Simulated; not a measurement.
**CuAu: LAPW beside PAW**

The same cell of CuAu is computed with full-potential LAPW, PAW on the default files and datasets made for this crystal, to set the results side by side.

Method: DFT PBE, scalar-relativistic.

## 1. The starting structure

It takes space group P4/mmm (No. 123, tetragonal). Conventional cell: a = 2.800 Å, b = 2.800 Å, c = 3.670 Å, α = 90.00°, β = 90.00°, γ = 90.00°. Around Cu (site symmetry 4/mmm) lie 8 Au at 2.70 Å and 4 Cu at 2.80 Å. Au (site symmetry 4/mmm) has 8 Cu at 2.70 Å and 4 Au at 2.80 Å as nearest neighbours.

Structure file:

```
CELL_PARAMETERS angstrom
2.80000 0.00000 0.00000
0.00000 2.80000 0.00000
0.00000 0.00000 3.67000
ATOMIC_POSITIONS crystal
Cu 0.50000 0.50000 0.50000
Au 0.00000 0.00000 0.00000
```

The cell comes from a crystallographic database entry that wasn't checked; take it as a given geometry, which may be far from equilibrium.

Atoms are numbered in the order of the input: Cu1, Au2.

## 2. Full-potential LAPW

Input file input.yaml:

```yaml
crystal:
  lattice:
    - [2.8, 0.0, 0.0]
    - [0.0, 2.8, 0.0]
    - [0.0, 0.0, 3.67]
  atoms:
    - { symbol: Cu, position: [0.5, 0.5, 0.5] }
    - { symbol: Au, position: [0.0, 0.0, 0.0] }
kpoints:
  mp_grid: { grid: [12, 12, 9] }
  band_path:
    path:
      - [0.0, 0.0, 0.0]
      - [0.0, 0.5, 0.0]
      - [0.5, 0.5, 0.0]
      - [0.0, 0.0, 0.0]
      - [0.0, 0.0, 0.5]
      - [0.0, 0.5, 0.5]
      - [0.5, 0.5, 0.5]
      - [0.0, 0.0, 0.5]
      - [0.0, 0.5, 0.0]
    npoints: 8
scf:
  occupations: { method: fermi_dirac, width: 0.08 }
hamiltonian:
  xc: pbe
  pseudopotentials: { kind: all_electron, lapw: { basis_error: 0.0005 } }
output:
  forces: true
  stress: true
  eigenvalues: true
  populations: true
  dos: { projected: true, de: 0.2, e_range: [-14, 8] }
```

## 3. PAW on the default files

Changes to input.yaml since step 2:

```diff
@@ -26,3 +26,3 @@
   xc: pbe
-  pseudopotentials: { kind: all_electron, lapw: { basis_error: 0.0005 } }
+  pseudopotentials: { kind: paw }
 output:
@@ -31,3 +31,5 @@
   eigenvalues: true
+  efg: { contact_densities: true }
   populations: true
+  bader: true
   dos: { projected: true, de: 0.2, e_range: [-14, 8] }
```

## 4. Datasets made for this crystal

Changes to input.yaml since step 3:

```diff
@@ -26,3 +26,3 @@
   xc: pbe
-  pseudopotentials: { kind: paw }
+  pseudopotentials: { kind: all_electron, datasets: crystal }
 output:
@@ -32,4 +32 @@
   efg: { contact_densities: true }
-  populations: true
-  bader: true
-  dos: { projected: true, de: 0.2, e_range: [-14, 8] }
```

(Steps that only read results are left out.)

What does the calculation give? Wanted: pressure; gap; Bader charges.

The runs gave:

```
           quantity                                           value
           pressure  LAPW 6.73, PAW 6.74, crystal datasets 6.73 GPa
         gap (LAPW)                                            none
Bader charges (PAW)                          Cu1 +0.32, Au2 -0.32 e
```

**Reading.** The pressure of 6.7 GPa pushes the cell to expand, with the atoms held in place. Bands cross the Fermi level: the crystal is a metal at this level. Au 6s carries the largest share, 28 %, of the projected states within 0.3 eV of the Fermi level. The projection holds only the free atom's occupied shells (Cu 4s, Cu 3d, Au 6s, Au 5d in this range). The field gradient at Au2, the largest by crystal datasets, is 6.51 by PAW and 6.60 by crystal datasets (10²¹ V/m²), within 5 %. Spin–orbit coupling is left out, which moves gradients at and beside heavy atoms by some per cent and at worst by a factor of two. PAW lies +0.01 GPa from LAPW in pressure. The price, with the outputs that each input asks for: 65 s for LAPW against 18 s for PAW, about 4 to one. Spin-orbit coupling is left out, though the cell holds Au; in elements this heavy it can shift bands and gaps by tenths of an eV.

**Sources of the measured values.**

Q: What is the formation enthalpy?
A: An old compiled value for the L1$_0$ crystal is $-8.4$ kJ per gram-atom [1]. Another compilation gives $-4.46$ kcal/mol at 298.15 K [2], about $-9.3$ kJ per gram-atom if the mole is one AuCu unit. AuCu varies in composition and degree of order, so neither is a fine test.

Q: What is the unit cell?
A: The compiled face-centred-type cell has $a = 0.3966$ nm and $c = 0.3673$ nm [4]; the standard primitive $P4/mmm$ cell has $a/\sqrt{2}$ and the same $c$. The table's remark of 773 K [4] cannot be the temperature of an equilibrium measurement, since the alloy is then cubic and disordered. Thermal expansion and zero-point motion make a room-temperature cell larger than a static one, by roughly 0.4% in mean length.

Q: Where does order set in?
A: At 410 °C, by a compiled value [3]. On cooling, the long-period phase AuCu II forms first, and L1$_0$ is stable only somewhat lower.

Q: How much heat does ordering release?
A: One compilation gives the total as $-0.950$ kcal per gram-atom in its table and $-0.93$ in its text, of which $-0.39$ is latent heat at 683.15 K [3]. Short-range order in the disordered alloy makes the measured total smaller in magnitude than the energy between random and perfectly ordered crystals.

Sources

[1] a printed reference work, on formation enthalpies of intermetallic phases
[2] a printed reference work, on standard thermochemical properties of inorganic substances
[3] a printed reference work, on ordering energies of intermetallic compounds and solid solutions
[4] a printed reference work, on structure and mechanical properties of gold alloys

Timing: 3 timed runs behind this (inputs of 2 atoms) took 18 to 65 s of wall time each, on one thread (processor not recorded). The program was a development build.
